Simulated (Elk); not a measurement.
# A metal with nuclear charge 20.94 (Ca–Sc)

In a virtual crystal each site holds one averaged atom with a fractional nuclear charge, a model of a random alloy or of doping without local disorder.

Elk 11.2.3 (with local patches), all-electron APW+lo, PBEsol, scalar-relativistic bands, R·Kmax = 7.5, lmax = 8, energies extrapolated to zero smearing, Fermi–Dirac smearing of 0.082 eV, spheres of 2.60 bohr, meshes bcc 15×15×15, fcc 15×15×15, hcp 14×14×8; all structures at 22.69 Å³/atom, hcp at c/a = 1.62. For eight real non-magnetic metals such differences agreed with a second LAPW code within 2 meV/atom on the same meshes, but the meshes themselves leave up to 10 meV/atom. N(EF) comes from the interpolated density of states. The volume was set, not relaxed.

Question: Which structure is lowest at this volume?

Answer: hcp, 36 meV/atom below fcc:

| structure | E − E(bcc, no spin) (meV/atom) | N(EF), interpolated DOS (states/eV/atom) |
| --- | --- | --- |
| bcc | 0.0 | 2.27 |
| fcc | -61.5 | 1.80 |
| hcp | -97.5 | 1.89 |

Run times: 3 timed runs behind this took 15 to 40 s of wall time each, on one thread of Arm Neoverse N1. Launch command: `OMP_NUM_THREADS=1 elk`. The hosts were shared with other jobs.
